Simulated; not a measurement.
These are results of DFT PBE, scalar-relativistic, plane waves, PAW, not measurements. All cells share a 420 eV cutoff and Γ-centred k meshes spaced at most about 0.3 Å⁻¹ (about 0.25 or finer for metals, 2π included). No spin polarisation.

Each guess is relaxed in cell and atoms at zero pressure, on a coarse mesh first where it starts far from rest and then on a converged one. The steps can't lower the symmetry of the start, but it can rise. Energies are static (0 K, no zero-point motion).

Two unrelaxed guesses for Y4I:

A.

```
CELL_PARAMETERS angstrom
6.29000 0.00000 0.00000
0.00000 6.29000 0.00000
0.00000 0.00000 6.29000
ATOMIC_POSITIONS crystal
Y 0.25000 0.25000 0.25000
Y 0.75000 0.75000 0.25000
Y 0.75000 0.25000 0.75000
Y 0.25000 0.75000 0.75000
I 0.00000 0.00000 0.00000
```

B.

```
CELL_PARAMETERS angstrom
0.00000 4.54129 4.54129
4.54129 0.00000 4.54129
4.54129 4.54129 0.00000
ATOMIC_POSITIONS crystal
Y 0.88000 0.88000 0.36000
Y 0.88000 0.36000 0.88000
Y 0.36000 0.88000 0.88000
Y 0.88000 0.88000 0.88000
I 0.00000 0.00000 0.00000
```

**Question.** Do they relax into the same structure? If not, which is lower?

**Answer.** No. A ends lower, by 0.94 eV/atom. A: P-43m at 49.8 Å³/atom → P-43m at 39.5 Å³/atom; B: F-43m at 37.5 Å³/atom → F-43m at 92.8 Å³/atom. Counting Y atoms around I (those within 1.25 times the shortest such distance or 1.15 times the sum of covalent radii), the end of A and the end of B both have I 4. End of A. Conventional cell: a = 5.825 Å. Around Y lie 1 I at 2.91 Å, 3 Y at 3.49 Å and 6 Y at 4.17 Å; around I lie 4 Y at 2.91 Å. End of B. Conventional cell: a = 12.291 Å. Around Y lie 1 I at 3.30 Å and 3 Y at 3.31 Å; around I lie 4 Y at 3.30 Å.

Ends held by symmetry can be saddle points. Even the lowest of the cells shown lies +0.25 eV/atom against the elements. Spin–orbit coupling, which can matter for I, is left out. A magnetic state wasn't ruled out in cells without spin, among them P-43m, F-43m. Some candidate types were left out of the draw beforehand, so a known form may be missing.
